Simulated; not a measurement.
## Te started on an O site in α-quartz SiO2, 72 atoms, charge 0

All numbers below come from an electronic-structure code, DFT, PBEsol, PAW, plane waves.

Command:

```sh
dft run in.yaml --threads 8 --pin off --max-ram 118750MiB --runs-dir r --events-out ev --progress --plain --backend cuda --devices 0, --max-vram 170GiB
```

The input less its lattice and atoms:

```yaml
crystal:
  symmetry: { detect: false }
kpoints:
  mp_grid: { grid: [1, 1, 1], shift: [0.25, 0.25, 0.25] }
hamiltonian:
  xc: pbesol
scf:
  occupations: { method: fermi_dirac, width: 0.01 }
relax:
  f_tol: 0.03
  max_steps: 80
  escape_saddle: false
  adjacent_minimum: "off"
output:
  forces: true
  eigenvalues: true
  populations: true
```

Start:

```xyz
72
Lattice="9.9016 0.0000 0.0000 -4.9508 8.5751 0.0000 0.0000 0.0000 10.8859" Properties=species:S:1:pos:R:3 pbc="T T T"
Si   -2.5867    8.5603    1.7873
Si   -2.6179    8.5748    7.2423
Si   -0.1281    4.3135    1.8109
Si   -0.1613    4.2637    7.2811
Si    7.2778    0.0134    1.8323
Si    7.2791    0.0053    7.2531
Si    4.8330    4.3220    1.8293
Si    4.8048    4.2838    7.2426
Si    8.7026    2.0114    3.6137
Si    8.7269    2.0334    9.0827
Si    6.2495    6.3187    3.6155
Si   -3.6297    6.3397    9.0757
Si    3.7827    1.9994    3.6111
Si    3.7679    2.0451    9.0643
Si    1.3428    6.3439    3.6135
Si    1.3002    6.3035    9.0336
Si    1.2993    2.2780   10.8599
Si    1.2859    2.3076    5.4222
Si   -1.1677    6.5844    0.0175
Si   -1.2039    6.5727    5.4396
Si    6.2906    2.2855   10.8672
Si    6.2856    2.2257    5.4705
Si    3.8158    6.5723   10.8699
Si    3.8103    6.5771    5.4656
O     1.3959    1.1477    1.1721
O     1.3733    1.0878    6.6457
O    -1.0959    5.4208    1.1887
O    -1.0736    5.4687    6.5880
O     6.3668    1.1645    1.1690
O     6.3407    1.1459    6.5756
O     3.8330    5.4452    1.1277
O     3.8869    5.4321    6.5944
O     3.2668    0.6129    2.9685
O     3.2447    0.6493    8.4499
O     0.8138    4.9428    2.9735
O     0.7995    4.9258    8.4075
O     8.2584    0.6175    2.9728
O     8.2146    0.6161    8.4350
O     5.7014    4.9299    2.9748
O     5.7435    4.9000    8.3940
O     2.8048    2.5216   10.2291
O     0.2886    6.7786    4.7717
O     0.2358    6.8112   10.2110
O     7.7064    2.5386    4.8097
O     7.7262    2.5126   10.1878
O     5.2693    6.8334    4.8228
O     5.2565    6.7800   10.2566
O     0.2732    1.7889    4.2803
O     0.2599    1.7832    9.7317
O    -2.1880    6.0757    4.2805
O    -2.1909    6.0516    9.7133
O     5.2619    1.7743    4.2916
O     5.2634    1.7655    9.7090
O     2.7462    6.0497    4.2543
O     2.8113    6.0440    9.7052
O    -1.1368    3.1650    2.5096
O    -1.0941    3.1982    7.8996
O    -3.5872    7.4537    2.4656
O    -3.5518    7.4250    7.9188
O     3.8463    3.1659    2.4718
O     3.9029    3.1087    7.9090
O     1.3736    7.4655    2.4592
O     1.4083    7.4258    7.9238
O     0.8165    3.6478    0.6591
O     0.8281    3.6782    6.0845
O    -1.6703    7.9748    0.6769
O    -1.7029    7.9648    6.1500
O     5.7673    3.6556    0.6318
O     5.7727    3.6605    6.1192
O     3.2772    7.9366    0.6732
O     3.2668    7.9323    6.0960
Te    2.7782    2.5130    4.7834
```

Steps:

| step | energy less the first (eV) | largest force component (eV/Å) |
| --- | --- | --- |
| start | 0.000 | 42.703 |
| 1 | -16.058 | 14.336 |
| 2 | -21.519 | 6.372 |
| 3 | -23.731 | 2.894 |
| 4 | -24.946 | 0.970 |
| 5 | -25.749 | 0.503 |
| 6 | -26.067 | 0.290 |
| 7 | -26.142 | 0.254 |
| 8 | -26.173 | 0.070 |
| 9 | -26.178 | 0.029 |
| 10 | -26.178 | 0.079 |
| 11 | -26.179 | 0.016 |
| 12 | -26.179 | 0.016 |

End:

```
Si O Te
1.0
     9.90164    0.00000    0.00000
    -4.95082    8.57507    0.00000
     0.00000    0.00000   10.88588
Si O Te
24 47 1
Cartesian
  -2.5562 8.4779 1.7544
  2.2621 0.0618 7.3290
  -0.0389 4.2683 1.8632
  -0.4198 4.3972 7.3477
  2.1847 8.5128 1.7534
  7.4253 0.1379 7.3036
  4.9316 4.1792 1.6965
  4.8302 4.3471 7.1905
  8.6870 1.9242 3.5721
  -1.0585 2.1217 9.2230
  6.2336 6.2666 3.5506
  6.2606 6.2696 9.1152
  3.9965 1.8377 3.4481
  3.8867 2.0885 9.0321
  1.1753 6.4308 3.7148
  1.3780 6.2971 8.9772
  1.4888 2.3145 0.0503
  0.8891 2.1655 5.6013
  -1.1122 6.4638 10.8553
  -1.3245 6.6331 5.4825
  6.3238 2.2321 10.8631
  6.2794 2.2605 5.4088
  3.7362 6.4084 10.8839
  3.8056 6.7109 5.4330
  1.5039 1.1006 1.1302
  1.1635 1.1348 6.8135
  -1.0116 5.3234 1.1142
  -1.3289 5.5853 6.7281
  6.1722 1.0544 1.0844
  6.4325 1.2400 6.6580
  3.8542 5.2509 1.1347
  3.9595 5.5958 6.6078
  3.3205 0.4446 2.9814
  3.3236 0.7223 8.3630
  0.7025 5.0199 3.0869
  0.8678 5.0243 8.1124
  8.1155 0.6017 2.8524
  8.4138 0.8085 8.3906
  5.7198 4.8427 2.9560
  5.8081 4.9265 8.3468
  2.9569 2.5291 10.2887
  0.1774 6.8596 4.9190
  0.3147 6.6988 10.1325
  7.6754 2.5647 4.6624
  7.8970 2.2702 10.5156
  5.2081 6.8555 4.6519
  5.2071 6.7129 10.2738
  0.1112 1.4397 4.3767
  0.4694 1.9473 9.7258
  -2.2342 6.0506 4.2713
  -2.1919 5.9767 9.7605
  5.3689 1.5346 4.2635
  5.4007 1.8518 9.5800
  2.6639 6.3441 4.3424
  2.7801 5.8902 9.6780
  -0.9177 3.0514 2.4548
  -1.2704 3.4811 8.3677
  -3.5417 7.3266 2.3273
  -3.5415 7.4846 8.0574
  4.2311 2.7882 2.1430
  3.8725 3.2639 7.9215
  1.1738 7.4890 2.4927
  1.5710 7.5643 7.9898
  1.0400 3.6833 0.7956
  0.0299 3.4284 6.1416
  -1.5858 7.8746 0.6078
  -1.8886 8.0454 6.0430
  5.9568 3.7204 0.5239
  5.7401 3.6705 6.0137
  3.1028 7.7495 0.6515
  3.4130 8.1128 6.1270
  2.7773 3.3803 4.8149
```

The run converged.

Time: 8.3 s of wall time on one NVIDIA GB200 with 8 processor threads, on a host shared with other runs; peak host memory 1.9 GiB.

How much energy did the relaxation gain, and which atom moved most?

26.18 eV in 12 steps, from a start with small random displacements; atom 72 (Te) moved 0.87 Å, the median atom 0.18 Å (drift of the whole cell removed).

The one k point has no symmetry partners, which can distort the end along one axis.
